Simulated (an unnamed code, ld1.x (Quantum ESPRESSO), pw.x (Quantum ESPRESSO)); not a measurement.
## zirconium: does the RRKJ potential hold in the solid?

* Element: Zr (Z = 40)
* Generator: ld1.x (Quantum ESPRESSO) 7.5
* Type: norm-conserving RRKJ (Kleinman–Bylander form)
* Functional: LDA (PW92)
* Relativity: scalar-relativistic
* Frozen core: [Kr]
* Valence charge: 4
* Reference configuration: 4d2 5s2 5p0
* Partial waves: 5p (bound, empty): rc 3.00 bohr; 4d (bound): rc 2.35 bohr; 5s (bound): rc 3.00 bohr
* Local potential: the s channel
* Core correction: a·sin(br)/r model core, default radius (core density twice the valence density)
* rho0: 0.005

Crystal test: diamond Zr in pw.x 7.5, no spin, 8³ k-points, Fermi–Dirac smearing 0.01 Ry, cutoffs 50/200 Ry. The reference is all-electron LAPW (unnamed code) with the same functional, mesh and smearing; V0 and B0 come from Birch–Murnaghan fits to the pressures at five volumes. Errors are pseudo minus all-electron; Δ is the rms difference of the E(V) curves that follow from these fits, minima aligned, over ±6 % about the mean V0. Mesh and smearing are coarse, so the numbers serve the comparison and aren't converged zero-temperature values; the lattice is a test structure that the element need not adopt.

All-electron: a0 = 6.063 Å (V0 = 27.86 Å³/atom), B0 = 39.1 GPa.

**Question.** How far does the potential miss the all-electron equation of state?

**Answer.** mean pressure error (GPa): +3.67. The pressure does not cross zero within the volumes sampled, so no fit is given. The largest radius (3.00 bohr) exceeds half the bond length (2.48 bohr), so the spheres overlap, which is one possible source of error among others. This is a poor potential for the solid.

```json
{"V (Å³/atom)": "26.466", "P all-electron (GPa)": "2.16", "P pseudo (GPa)": "6.11"}
{"V (Å³/atom)": "27.163", "P all-electron (GPa)": "1.01", "P pseudo (GPa)": "4.85"}
{"V (Å³/atom)": "27.859", "P all-electron (GPa)": "-0.00", "P pseudo (GPa)": "3.67"}
{"V (Å³/atom)": "28.555", "P all-electron (GPa)": "-0.93", "P pseudo (GPa)": "2.59"}
{"V (Å³/atom)": "29.252", "P all-electron (GPa)": "-1.79", "P pseudo (GPa)": "1.60"}
```

**Question.** At the middle volume, how do free energy and pressure move when the wave cutoff is lowered (ecutrho kept at four times it)?

**Answer.**

| cutoff (Ry) | shift of F (meV/atom) | shift of P (GPa) |
| --- | --- | --- |
| 22 | +108.5 | -4.34 |
| 30 | +0.8 | -0.04 |
| 40 | +0.1 | -0.00 |

The run at the middle volume (29 k-points, 11 iterations) took about 13 s on one core of a shared host (Neoverse-V2, 96 threads, 742 GiB, load 64).
